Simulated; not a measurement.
# Two self-consistent states of VO, rocksalt type

Aim: solve VO, rocksalt type (a known structure type filled with other elements, at an estimated volume) from each of its saved states, at one geometry and mesh, and see which is lowest and how they differ.

Program: an electronic-structure code. Level of theory: DFT, PBE, with U_eff = 2.7 eV on V d, plane waves, PAW. These are calculated values, not measurements.

### Step 1. Geometry

It takes space group Fm-3m (No. 225, cubic). Conventional cell: a = 4.294 Å, b = 4.294 Å, c = 4.294 Å, α = 90.00°, β = 90.00°, γ = 90.00°. V (site symmetry m-3m) is surrounded by 6 O at 2.15 Å. Around O (site symmetry m-3m) lie 6 V at 2.15 Å.

Its coordinates follow in the input file.

The states: A, no atom with a moment over 0.3 μB (no spin polarisation); B, V1 up (collinear spin). Each run reads its own saved solution as saved_state.

### Step 2. State A: the run

File input.yaml:

```yaml
crystal:
  lattice:
    - [0.0, 2.14706371, 2.14706371]
    - [2.14706371, 0.0, 2.14706371]
    - [2.14706371, 2.14706371, 0.0]
  atoms:
    - { symbol: V, position: [0.0, 0.0, 0.0] }
    - { symbol: O, position: [0.5, 0.5, 0.5] }
  symmetry: { detect: false, time_reversal: true }
kpoints:
  mp_grid: { grid: [9, 9, 9], shift: [0, 0, 0] }
magnetization:
  spin_polarized: false
scf:
  occupations: { method: fermi_dirac }
  lower_state_search: "off"
  max_iter: 200
hamiltonian:
  pseudopotentials: { kind: paw }
  xc: pbe
  hubbard:
    sites: [{ species: V, l: d, u_eff: 2.7 }]
    projectors: all-electron-ortho-atomic
basis:
  ecutwfc: 420
  fft_grid_basis: typed
output:
  forces: true
  stress: true
  eigenvalues: true
  bader: true
  populations: true
  elf: true
  write_potential: true
  volumetric_format: npy
  dos:
    e_range: [-12, 8]
    de: 0.05
    projected: { site_lists: { O: [O], V: [V] } }
checkpoint:
  read: saved_state
```

The program printed:

```text
Warning: checkpoint.read: basis.xc_grid differs: saved 1, current 2 (points along each axis for each point of the dense box; where the key is left out runs that use forces, runs that use the stress, dielectric runs by a finite field, finite-displacement phonons, runs of phonons.displacement_patterns under a GGA or a meta-GGA, phonons by method: dfpt, dielectric runs by the response, runs on support functions, runs on PAW files under a meta-GGA or a hybrid on one, runs at kind: all_electron or under a hybrid on a GGA, runs under a text's formulas of a gradient, and runs on PAW files that evaluate rPW86 or Becke's exchange or LYP's correlation can take a finer level, which can go by the root key accuracy; a number is taken as typed: the saved number, typed, holds this deck to the state's level, where the deck is accepted there); the SCF iterates at this deck's level from the saved density; a trajectory continued from that state goes on on another energy surface; basis.xc_grid: 1, typed and accepted, keeps it on the saved one
Warning: RAYON_NUM_THREADS=1 ignored (pool sized by the plan → 1); use --threads N
V: projections on atomic orbitals take those of the free atom [Ne] 3s2 3p6 3d3 4s2, of charge +0.00 (hamiltonian.pseudopotentials.projection_atoms); the dataset's partial waves leave at most 5.8e-7 of an orbital's norm unspanned inside its sphere
O: projections on atomic orbitals take those of the free atom [He] 2s2 2p4, of charge +0.00 (hamiltonian.pseudopotentials.projection_atoms); the dataset's partial waves leave at most 1.9e-8 of an orbital's norm unspanned inside its sphere
Engine: dft, aarch64-unknown-linux-gnu
Pseudopotentials: kind: paw
Pseudopotential: V, paw, valence charge 13, recommended cutoff 420 eV (normal), V.paw
Pseudopotential: O, paw, valence charge 6, recommended cutoff 420 eV (normal), O.paw
Functional definition: PBE
  parameter kappa = 0.804
  parameter beta = 0.06672455060314922
  exchange = pbe_x(kappa = kappa, mu = beta*pi^2/3)
  correlation = pbe_c(beta = beta)
Crystal: 2 atoms, lattice volume = 19.795 Å³
Basis set: ecut = 420 eV, 387 PW (Γ), exchange–correlation on 48×48×48 points (8 copies of the dense FFT grid, shifted against one another)
Bands: 14, of which v1, the nominal top of the filled ones, is band 10 counted from 1 (9 counted from 0)
Symmetry: 1 space group operations
k-points: 365 of 729 (time reversal used)
Non-local potential: V, projectors of the file, l = 0: 3, l = 1: 2, l = 2: 3, l = 3: 1
Non-local potential: O, projectors of the file, l = 0: 2, l = 1: 2, l = 2: 1
PAW form: soft (Blöchl's): semilocal exchange-correlation on the pseudo side does not see the compensation charge
PAW one-centre angular grid: V, 590 points (default); XC on 64 Gauss nodes
PAW one-centre angular grid: O, 110 points (default); XC on 64 Gauss nodes
Initial density: read from a saved state, or passed on in memory by an earlier SCF of this step, an earlier step, the calling program or the single point that the run made first
Initial wavefunctions: pseudopotential atomic-orbital guess
Functional: x = pbe(κ = 0.804, μ = 0.2195149727645171), c = pbe(β = 0.06672455060314922)
iter 1 solved again at ethr=9.02e-6 eV; its pass at ethr=3.10e-3 eV (dr2=1.71e-3 eV) is discarded
SCF iter   1: F=—  HF=-3477.370099 eV  |F-HF|=—  |Δ(HF+E_count)|=         —  Δρ=1.13e-2  dr2=1.72e-3  ethr=9.02e-6  ⟨swp⟩=1.0  Hψ=59062  notcnv=0
automatic band count: the SCF goes on with 18 bands, as 14 were too few: the levels above may hold too much charge
preconditioner: auto → none  [metal: Δε(μ)=0.006 eV  Ē_g=15.944 eV  σ=0.100 eV  W_gap=0.01  n_scr=8 (ndim 8)  ℏωp=27.7 eV  f_vac=0.000  D(μ)=2.70/eV (n_scr^D=50)]
SCF iter   2: F=—  HF=-3477.394887 eV  |F-HF|=—  |Δ(HF+E_count)|=   2.48e-2  Δρ=5.71e-3  dr2=4.49e-4  ethr=9.02e-6  ⟨swp⟩=2.0  Hψ=10968  notcnv=0
SCF iter   3: F=—  HF=-3477.402898 eV  |F-HF|=—  |Δ(HF+E_count)|=   8.01e-3  Δρ=4.06e-4  dr2=2.73e-5  ethr=2.36e-6  ⟨swp⟩=2.0  Hψ=10532  notcnv=0
SCF iter   4: F=—  HF=-3477.402887 eV  |F-HF|=—  |Δ(HF+E_count)|=   1.09e-5  Δρ=2.13e-4  dr2=5.56e-6  ethr=1.44e-7  ⟨swp⟩=2.7  Hψ=10726  notcnv=0
SCF iter   5: F=—  HF=-3477.402888 eV  |F-HF|=—  |Δ(HF+E_count)|=   7.16e-7  Δρ=1.64e-4  dr2=3.63e-6  ethr=2.93e-8  ⟨swp⟩=2.0  Hψ=8057  notcnv=0
SCF iter   6: F=—  HF=-3477.402888 eV  |F-HF|=—  |Δ(HF+E_count)|=   1.11e-7  Δρ=8.82e-5  dr2=7.19e-7  ethr=1.91e-8  ⟨swp⟩=1.0  Hψ=6570  notcnv=0
SCF iter   7: F=—  HF=-3477.402890 eV  |F-HF|=—  |Δ(HF+E_count)|=   1.84e-6  Δρ=7.04e-5  dr2=4.54e-7  ethr=3.78e-9  ⟨swp⟩=2.3  Hψ=9851  notcnv=0
SCF iter   8: F=—  HF=-3477.402892 eV  |F-HF|=—  |Δ(HF+E_count)|=   2.17e-6  Δρ=5.22e-5  dr2=1.51e-7  ethr=2.39e-9  ⟨swp⟩=2.0  Hψ=10182  notcnv=0
SCF iter   9: F=—  HF=-3477.402893 eV  |F-HF|=—  |Δ(HF+E_count)|=   6.29e-7  Δρ=4.35e-5  dr2=1.03e-7  ethr=5.26e-10  ⟨swp⟩=6.2  Hψ=26581  notcnv=0
SCF iter  10: F=—  HF=-3477.402894 eV  |F-HF|=—  |Δ(HF+E_count)|=   1.07e-6  Δρ=3.78e-5  dr2=6.60e-8  ethr=5.26e-10  ⟨swp⟩=7.3  Hψ=35348  notcnv=0
SCF iter  11: F=—  HF=-3477.402895 eV  |F-HF|=—  |Δ(HF+E_count)|=   1.06e-6  Δρ=3.20e-5  dr2=4.75e-8  ethr=3.47e-10  ⟨swp⟩=7.2  Hψ=34166  notcnv=0
SCF iter  12: F=-3477.402898 eV  HF=-3477.402898 eV  |F-HF|=6.07e-8  |Δ(HF+E_count)|=   3.19e-6  Δρ=2.19e-5  dr2=1.91e-8  ethr=2.50e-10  ⟨swp⟩=8.0  Hψ=37364  notcnv=0
SCF 1 converged in 12 iterations: F = -3477.402898 eV  dr2 = 1.91e-8
  Residual-converged pass: ⟨swp⟩=1.0  Hψ=8035  notcnv=0  max |occ|·‖R‖ = 7.1e-9 eV (tolerance 1.0e-8 eV)  dr2=1.91e-8  dr2_onsite=5.97e-8  max |Δocc| = 4.0e-10
SCF converged after 12 iterations
Free energy (F): -3477.402898 eV
Harris-Foulkes:  -3477.402898 eV  (|F-HF|=6.07e-8)
Internal energy: -3477.313363 eV  (E = F + TS)
E sigma→0 (E₀):  -3477.358131 eV
Entropy (-TS):   -0.089535 eV (-44.767 meV/atom)
Fermi energy:    16.446588 eV
--- Per-component energies (eV) ---
  E_band       = -139.513539
  E_kinetic    = 510.664584
  E_local      = -1157.045180  (includes V_loc(G=0)·N_el)
  E_nonlocal   = 5.249094
  E_hartree    = 497.294103
  E_xc         = -203.063953
  E_vxc        = -258.045964  (∫ρ·V_xc dr)
  E_hubbard    = 2.654793  (on-site DFT+U / exact-exchange correction)
  E_vhub       = 0.255169  (the Hubbard potential's part of the band-sum identity)
  E_paw        = -1272.144829  (= ΣΔE_a)
  E_vpaw       = -235.181093  (= ΣTr[D̂ρ^β])
  E_aug_tail   = 0.002696  (compensation charges beyond the density's cutoff)
  E_ewald      = -1860.924671
  E_smearing   = -0.089535  (= −TS)
  E_closure    = -0.000000  (closes the sum)
  Σ components = -3477.402898   (vs F -3477.402898, Δ=0.00e0)
--- Forces (eV/Å), atoms counted from 1 ---
  atom   1  V     -0.00000018     0.00000033     0.00000072
  atom   2  O      0.00000007     0.00000005    -0.00000007
  max |Σ_I F_I| component: 6.55e-7 eV/Å
--- Stress (GPa, compression-positive) ---
      -10.991147       0.003574      -0.319568
        0.003545     -10.830991      -0.003048
       -0.319571      -0.003063     -10.991120
  P = ⅓ Tr σ = -10.9378 GPa (-109.378 kbar)
--- Band table (eV; the first three rows and the last of 365) ---
  k-point 0: bands = ["-48.8508", "-22.7011", "-22.5798", "-22.4505", "-5.2782", "11.4899", "11.4903", "11.4932", "14.8095", "14.9740", "15.1850", "17.0472", "17.0514", "17.1322", "29.6541", "34.7103", "34.7412", "34.7691"]
  k-point 1: bands = ["-48.8458", "-22.7307", "-22.5940", "-22.4542", "-5.1446", "10.7476", "11.1837", "11.1916", "15.0167", "15.1486", "15.3512", "17.4358", "17.4442", "17.8230", "29.4043", "34.3794", "34.4285", "34.6130"]
  k-point 2: bands = ["-48.8329", "-22.8172", "-22.6171", "-22.4637", "-4.7947", "9.3178", "10.5494", "10.5720", "15.5131", "15.5471", "15.7706", "18.3384", "18.3496", "19.2249", "28.2604", "33.0605", "33.1209", "35.2594"]
  k-point 364: bands = ["-48.8049", "-22.9882", "-22.6520", "-22.5030", "-4.0488", "7.3822", "9.5397", "9.6847", "16.3689", "16.6380", "16.8069", "19.4207", "19.9502", "21.5259", "26.2013", "29.2831", "30.4276", "38.0490"]
Occupation matrices written to <dir>
--- Löwdin populations: 2 sites ---
  site symbol       q [e]
     0      V     12.1071
     1      O      6.8027
  spilling = 0.004744 (of n_electrons = 19.000000)
--- Bader charges: 2 sites ---
  site symbol  charge [e]  shift [e]
     0      V      1.4597     0.0028
     1      O     -1.4597     0.0028
  estimated error of the sums over rays = 4.2e-4 e
```

Run time: 77 s. Hardware: 1 thread of an Arm CPU, shared host; peak memory 0.44 GiB.

### Step 3. What state A looks like

Counts of states in windows (eV from the Fermi level; tetrahedra), total and projected:

```tsv
from	to	total	O p	V d
-8.0	-7.0	1.27	1.01	0.16
-7.0	-6.0	3.01	2.42	0.53
-6.0	-5.0	0.58	0.51	0.06
-5.0	-4.0	0.00	0.00	0.00
-4.0	-3.0	0.02	0.00	0.02
-3.0	-2.0	0.31	0.03	0.28
-2.0	-1.0	0.90	0.08	0.81
-1.0	0.0	1.62	0.14	1.46
0.0	1.0	3.21	0.19	3.00
1.0	2.0	1.46	0.07	1.23
2.0	3.0	1.84	0.22	1.43
3.0	4.0	0.85	0.17	0.58
4.0	5.0	0.29	0.05	0.03
```

Gathered by element (positive charge: electrons given up): Löwdin charges also hold the electrons that the projection spills.

```tsv
element	atoms	Bader charge (e)	Bader volume (Å³)	Löwdin charge (e)
V	1	+1.46	9.3	+0.89
O	1	-1.46	10.4	-0.80
```

Occupation eigenvalues of the Hubbard shells:

```tsv
atom	shell	spin	eigenvalues
V1	d	each	0.15 0.15 0.43 0.53 0.61
```

### Step 4. Run from state B

input.yaml: that of step 2 with these lines changed.

```diff
@@ -6,9 +6,19 @@
   atoms:
-    - { symbol: V, position: [0.0, 0.0, 0.0] }
+    - { symbol: V, position: [0.0, 0.0, 0.0], spin: 2.0 }
     - { symbol: O, position: [0.5, 0.5, 0.5] }
-  symmetry: { detect: false, time_reversal: true }
 kpoints:
   mp_grid: { grid: [9, 9, 9], shift: [0, 0, 0] }
+  band_path:
+    path:
+      - [0.0, 0.0, 0.0]
+      - [0.5, 0.0, 0.5]
+      - [0.625, 0.25, 0.625]
+      - [0.375, 0.375, 0.75]
+      - [0.0, 0.0, 0.0]
+      - [0.5, 0.5, 0.5]
+      - [0.5, 0.25, 0.75]
+      - [0.5, 0.0, 0.5]
+    npoints: 8
 magnetization:
-  spin_polarized: false
+  spin_polarized: true
 scf:
```

The program printed:

```text
Warning: checkpoint.read: basis.xc_grid differs: saved 1, current 2 (points along each axis for each point of the dense box; where the key is left out runs that use forces, runs that use the stress, dielectric runs by a finite field, finite-displacement phonons, runs of phonons.displacement_patterns under a GGA or a meta-GGA, phonons by method: dfpt, dielectric runs by the response, runs on support functions, runs on PAW files under a meta-GGA or a hybrid on one, runs at kind: all_electron or under a hybrid on a GGA, runs under a text's formulas of a gradient, and runs on PAW files that evaluate rPW86 or Becke's exchange or LYP's correlation can take a finer level, which can go by the root key accuracy; a number is taken as typed: the saved number, typed, holds this deck to the state's level, where the deck is accepted there); the SCF iterates at this deck's level from the saved density; a trajectory continued from that state goes on on another energy surface; basis.xc_grid: 1, typed and accepted, keeps it on the saved one
Warning: RAYON_NUM_THREADS=1 ignored (pool sized by the plan → 1); use --threads N
V: projections on atomic orbitals take those of the free atom [Ne] 3s2 3p6 3d3 4s2, of charge +0.00 (hamiltonian.pseudopotentials.projection_atoms); the dataset's partial waves leave at most 5.8e-7 of an orbital's norm unspanned inside its sphere
O: projections on atomic orbitals take those of the free atom [He] 2s2 2p4, of charge +0.00 (hamiltonian.pseudopotentials.projection_atoms); the dataset's partial waves leave at most 1.9e-8 of an orbital's norm unspanned inside its sphere
[... 9 set-up lines as earlier in the session ...]
Crystal: 2 atoms, lattice volume = 19.795 Å³
Basis set: ecut = 420 eV, 387 PW (Γ), exchange–correlation on 48×48×48 points (8 copies of the dense FFT grid, shifted against one another)
Bands: 15, of which v1, the nominal top of the filled ones, is band 10 counted from 1 (9 counted from 0)
Symmetry: 48 space group operations
Space group: Fm-3m (ITA 225), of the structure as read, at distance tolerance 2.7e-5 Å
Magnetic group: BNS 225.116 (UNI 1618), of the structure as read, at distance tolerance 2.7e-5 Å
k-points: 35 of 729
[... 6 set-up lines as earlier in the session ...]
Starting moments: Σ|m| = 2 μB on 1 of 2 sites; this step starts from the density that it was given
[... 2 set-up lines as earlier in the session ...]
iter 1 solved again at ethr=7.93e-6 eV; its pass at ethr=3.10e-3 eV (dr2=1.51e-3 eV) is discarded
SCF iter   1: F=—  HF=-3479.007024 eV  |F-HF|=—  |Δ(HF+E_count)|=         —  Δρ=8.68e-3 (↑8.68e-3 ↓3.08e-3)  dr2=1.50e-3  dr2_m=2.79e-3  M=2.998 μB ∫|m|=3.001 μB  β_m=1.00  ethr=7.93e-6  ⟨swp⟩=1.0  Hψ=6073  notcnv=0
preconditioner: auto → none  [insulator: Δε(μ)=0.794 eV  Ē_g=13.191 eV  σ=0.100 eV  W_gap=0.89  n_scr=8 (ndim 8)  ℏωp=27.7 eV  f_vac=0.000  D(μ)=0.02/eV (n_scr^D=0)  ε∞_Penn≈5.4]
SCF iter   2: F=—  HF=-3479.045099 eV  |F-HF|=—  |Δ(HF+E_count)|=   3.81e-2  Δρ=4.05e-3 (↑4.05e-3 ↓3.31e-3)  dr2=7.08e-4  dr2_m=7.56e-5  M=2.998 μB ∫|m|=3.001 μB  β_m=1.00  ethr=7.91e-6  ⟨swp⟩=2.0  Hψ=1912  notcnv=0
SCF iter   3: F=—  HF=-3479.058055 eV  |F-HF|=—  |Δ(HF+E_count)|=   1.30e-2  Δρ=8.78e-4 (↑8.78e-4 ↓7.55e-4)  dr2=1.05e-4  dr2_m=8.66e-6  M=2.998 μB ∫|m|=3.001 μB  β_m=0.30  ethr=3.72e-6  ⟨swp⟩=2.0  Hψ=1920  notcnv=0
SCF iter   4: F=—  HF=-3479.058516 eV  |F-HF|=—  |Δ(HF+E_count)|=   4.61e-4  Δρ=3.35e-4 (↑3.35e-4 ↓2.81e-4)  dr2=6.77e-6  dr2_m=4.98e-6  M=2.998 μB ∫|m|=3.001 μB  β_m=1.00  ethr=5.55e-7  ⟨swp⟩=2.6  Hψ=1581  notcnv=0
SCF iter   5: F=—  HF=-3479.058618 eV  |F-HF|=—  |Δ(HF+E_count)|=   1.03e-4  Δρ=9.62e-5 (↑9.62e-5 ↓7.40e-5)  dr2=5.62e-7  dr2_m=7.09e-7  M=2.998 μB ∫|m|=3.001 μB  β_m=1.00  ethr=3.56e-8  ⟨swp⟩=2.1  Hψ=1647  notcnv=0
SCF iter   6: F=—  HF=-3479.058620 eV  |F-HF|=—  |Δ(HF+E_count)|=   2.10e-6  Δρ=3.43e-5 (↑3.43e-5 ↓1.98e-5)  dr2=2.06e-7  dr2_m=7.92e-8  M=2.998 μB ∫|m|=3.001 μB  β_m=1.00  ethr=5.26e-10  ⟨swp⟩=8.0  Hψ=6170  notcnv=0
SCF iter   7: F=—  HF=-3479.058620 eV  |F-HF|=—  |Δ(HF+E_count)|=   9.17e-8  Δρ=1.62e-5 (↑8.19e-6 ↓1.62e-5)  dr2=8.33e-8  dr2_m=7.53e-9  M=2.998 μB ∫|m|=3.001 μB  β_m=0.30  ethr=5.26e-10  ⟨swp⟩=7.3  Hψ=5661  notcnv=0
SCF iter   8: F=-3479.058620 eV  HF=-3479.058620 eV  |F-HF|=9.28e-8  |Δ(HF+E_count)|=   6.85e-8  Δρ=6.53e-6 (↑5.29e-6 ↓6.53e-6)  dr2=5.40e-10  dr2_m=6.24e-9  M=2.998 μB ∫|m|=3.001 μB  ethr=4.38e-10  ⟨swp⟩=5.9  Hψ=3936  notcnv=0
SCF 1 converged in 8 iterations: F = -3479.058620 eV  dr2 = 5.40e-10
NSCF: frozen V_eff on 57 k-points
this state was not tested for a lower state beside it, because at the end of the SCF the mixer's spin hold still kept the magnetisation out of its history (spin_set_held; see scf.lower_state_search)
SCF converged after 8 iterations
Magnetization: 2.9979 μB (10.9989 up, 8.0011 down)
Absolute magnetization: 2.9989 μB (∫|ρ↑−ρ↓|, with the PAW one-centre terms)
Spin contamination: 0.0044 ħ² per cell (⟨S²⟩ above its minimum at these occupations)
Per-site moments (μB) at R_I (Å): [(2.2640273539899556, 0.8856637803749999), (0.0752222302035584, 0.8856637803749999)]
Free energy (F): -3479.058620 eV
Harris-Foulkes:  -3479.058620 eV  (|F-HF|=9.28e-8)
Internal energy: -3479.057448 eV  (E = F + TS)
E sigma→0 (E₀):  -3479.058034 eV
Entropy (-TS):   -0.001172 eV (-0.586 meV/atom)
Fermi energy:    16.021118 eV
--- Per-component energies (eV) ---
  E_band       = -131.672859
  E_kinetic    = 514.357172
  E_local      = -1174.280942  (includes V_loc(G=0)·N_el)
  E_nonlocal   = 10.788211
  E_hartree    = 510.483115
  E_xc         = -203.705896
  E_vxc        = -258.819289  (∫ρ·V_xc dr)
  E_hubbard    = 0.831648  (on-site DFT+U / exact-exchange correction)
  E_vhub       = -3.273463  (the Hubbard potential's part of the band-sum identity)
  E_paw        = -1276.608824  (= ΣΔE_a)
  E_vpaw       = -241.413350  (= ΣTr[D̂ρ^β])
  E_aug_tail   = 0.002738  (compensation charges beyond the density's cutoff)
  E_ewald      = -1860.924671
  E_smearing   = -0.001172  (= −TS)
  E_closure    = -0.000000  (closes the sum)
  Σ components = -3479.058620   (vs F -3479.058620, Δ=0.00e0)
--- Forces (eV/Å), atoms counted from 1 ---
  atom   1  V     -0.00000000     0.00000000     0.00000000
  atom   2  O      0.00000000    -0.00000000    -0.00000000
  max |Σ_I F_I| component: 1.50e-29 eV/Å
--- Stress (GPa, compression-positive) ---
       20.653474      -0.000000       0.000000
        0.000000      20.653474       0.000000
        0.000000       0.000000      20.653474
  P = ⅓ Tr σ = 20.6535 GPa (206.535 kbar)
--- Band table (eV; the first three rows and the last of 70) ---
  k-point 0 ↑: bands = ["-48.9345", "-22.7179", "-22.7179", "-22.7179", "-5.2149", "11.6222", "11.6222", "11.6222", "13.1197", "13.1197", "13.1197", "16.6983", "17.1927", "17.1927", "28.9722"]
  k-point 1 ↑: bands = ["-48.9293", "-22.7597", "-22.7219", "-22.7219", "-5.0755", "10.6354", "11.2492", "11.2492", "13.3833", "13.3833", "13.4605", "17.4385", "17.5940", "17.5940", "28.7887"]
  k-point 2 ↑: bands = ["-48.9173", "-22.8640", "-22.7320", "-22.7320", "-4.7097", "8.9972", "10.5585", "10.5585", "13.9231", "13.9231", "13.9507", "18.5253", "18.5253", "18.8828", "27.7517"]
  k-point 34 ↓: bands = ["-46.2749", "-20.3821", "-20.3336", "-20.2615", "-3.8485", "9.3448", "9.8723", "9.9897", "18.6311", "19.4783", "19.8582", "20.7867", "21.2533", "26.5032", "27.6800"]
Occupation matrices written to <dir>
--- Löwdin populations: 2 sites ---
  site symbol       q [e]    m [muB]
     0      V     12.0239     2.9265
     1      O      6.8938     0.0529
  spilling = 0.004328 (of n_electrons = 19.000000)
--- Bader charges: 2 sites ---
  site symbol  charge [e]  shift [e]    m [muB]
     0      V      1.4316     0.0028     2.7206
     1      O     -1.4316     0.0028     0.2772
  estimated error of the sums over rays = 4.0e-4 e
```

Wall time 21 s (1 thread of an Arm CPU, shared host); peak memory 0.3 GiB.

### Step 5. State B: levels and charges

Counts of states in windows (eV from the Fermi level; tetrahedra), total and projected:

```tsv
from	to	total	up	down	O p	V d
-9.0	-8.0	0.40	0.40	0.00	0.25	0.09
-8.0	-7.0	1.24	0.62	0.62	0.93	0.17
-7.0	-6.0	1.86	1.23	0.63	1.43	0.36
-6.0	-5.0	2.27	0.70	1.57	1.90	0.32
-5.0	-4.0	0.24	0.06	0.18	0.20	0.04
-4.0	-3.0	0.19	0.19	0.00	0.04	0.15
-3.0	-2.0	0.52	0.52	0.00	0.08	0.44
-2.0	-1.0	1.12	1.12	0.00	0.14	0.97
-1.0	0.0	1.14	1.14	0.00	0.13	1.01
0.0	1.0	0.06	0.00	0.06	0.00	0.06
1.0	2.0	0.41	0.18	0.23	0.02	0.35
2.0	3.0	1.61	1.01	0.60	0.09	1.35
3.0	4.0	2.22	0.78	1.44	0.18	1.82
```

On the mesh the valence top lies at -0.58 eV and the conduction bottom at 0.20 eV on this scale.

Gathered by element (positive charge: electrons given up): Löwdin charges also hold the electrons that the projection spills.

```tsv
element	atoms	Bader charge (e)	Bader volume (Å³)	Löwdin charge (e)	Bader moment, size (μB)
V	1	+1.43	9.3	+0.98	2.72
O	1	-1.43	10.5	-0.89	0.28
```

Eigenvalues of the corrected shells' occupation matrices:

```tsv
atom	shell	spin	eigenvalues
V1	d	up	0.15 0.15 0.99 0.99 0.99
V1	d	down	0.04 0.04 0.04 0.12 0.12
```

The main site moments: V1 up.

### Step 6. The states side by side

```tsv
state	free energy (meV/atom)	largest site moment (μB)	size of the net moment (μB/cell)	gap (eV)	pressure (GPa)	largest force (eV/Å)	SCF cycles
A	827.9	–	–	metal	-10.9	0.00	12
B	0.0	2.26	3.00	0.73	20.7	0.00	8
```

State B lies lowest, 827.9 meV per atom under state A. They differ in kind: A is a metal, B is gapped. At the same volume their pressures differ by 31.6 GPa, the state with the larger moments having the higher pressure, so it wants the larger volume. Not all runs allow spin: where it is off, the gap in energy is mostly the cost of forbidding moments, not two ends of one search.

Caveats: an odd count of electrons without spin polarisation forces a partly filled band.
